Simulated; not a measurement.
Theory: DFT PBE, scalar-relativistic, plane waves, PAW. All cells share a 420 eV cutoff and Γ-centred k meshes spaced at most about 0.3 Å⁻¹ (about 0.25 or finer for metals, 2π included). No spin polarisation.

Each guess is relaxed in cell and atoms at zero pressure, on a coarse mesh first where it starts far from rest and then on a converged one. The steps can't lower the symmetry of the start, but it can rise. Energies are static (0 K, no zero-point motion).

Two unrelaxed guesses for AlB₂Sb₃:

Guess 1.

```cif
data_structure
_symmetry_space_group_name_H-M 'P3m1'
_symmetry_Int_Tables_number 156
_cell_length_a 3.8530
_cell_length_b 3.8530
_cell_length_c 9.4380
_cell_angle_alpha 90.000
_cell_angle_beta 90.000
_cell_angle_gamma 120.000
_cell_volume 121.34
loop_
_atom_site_label
_atom_site_type_symbol
_atom_site_symmetry_multiplicity
_atom_site_Wyckoff_symbol
_atom_site_fract_x
_atom_site_fract_y
_atom_site_fract_z
_atom_site_occupancy
Al1 Al 1 a 0.00000 0.00000 0.25000 1
B1 B 1 c 0.66667 0.33333 0.58333 1
B2 B 1 b 0.33333 0.66667 0.91667 1
Sb1 Sb 1 a 0.00000 0.00000 0.00000 1
Sb2 Sb 1 c 0.66667 0.33333 0.33333 1
Sb3 Sb 1 b 0.33333 0.66667 0.66667 1
```

Guess 2.

```cif
data_structure
_symmetry_space_group_name_H-M 'I-4m2'
_symmetry_Int_Tables_number 119
_cell_length_a 3.8530
_cell_length_b 3.8530
_cell_length_c 16.3470
_cell_angle_alpha 90.000
_cell_angle_beta 90.000
_cell_angle_gamma 90.000
_cell_volume 242.68
loop_
_atom_site_label
_atom_site_type_symbol
_atom_site_symmetry_multiplicity
_atom_site_Wyckoff_symbol
_atom_site_fract_x
_atom_site_fract_y
_atom_site_fract_z
_atom_site_occupancy
Al1 Al 2 a 0.00000 0.00000 0.00000 1
B1 B 4 e 0.50000 0.50000 0.16667 1
Sb1 Sb 2 d 0.50000 0.00000 0.25000 1
Sb2 Sb 4 f 0.00000 0.50000 0.41667 1
```

Question: Where do they end, and which end is lower?

Answer: Guess 2 ends lower, by 25 meV/atom. Guess 1: P3m1 at 20.2 Å³/atom → P3m1 at 22.0 Å³/atom; Guess 2: I-4m2 at 20.2 Å³/atom → I-4m2 at 21.9 Å³/atom. Counting Sb atoms around Al and B (those within 1.25 times the shortest such distance or 1.15 times the sum of covalent radii), the end of guess 1 and the end of guess 2 both have Al 4, B 4. End of guess 1. Conventional cell: a = 3.923 Å, c = 9.900 Å. Al is surrounded by 4 Sb at 2.55–2.69 Å; B on its first site has 4 Sb at 2.29–2.38 Å; Sb on its first site has 4 B at 2.29–2.37 Å; 3 more sites not described. End of guess 2. Conventional cell: a = 3.918 Å, c = 17.146 Å. Al is surrounded by 4 Sb at 2.61 Å; B has 4 Sb at 2.34 Å; Sb on a site of symmetry -4m2 has 4 B at 2.34 Å; 1 more site not described.

Ends held by symmetry can be saddle points. Neither end is the lowest form computed: that has Al and B ordered on wurtzite sites, space group Cmc2_1 (No. 36) and lies 51 meV/atom below the better end. Even the lowest of the cells shown lies +0.33 eV/atom against the elements. The k mesh leaves some 4 meV/atom of noise in the energy of each metallic cell. These runs have no spin–orbit coupling, which can matter for Sb. Some structure types and database cells were kept out of the candidates from the start, so a known form may be missing.
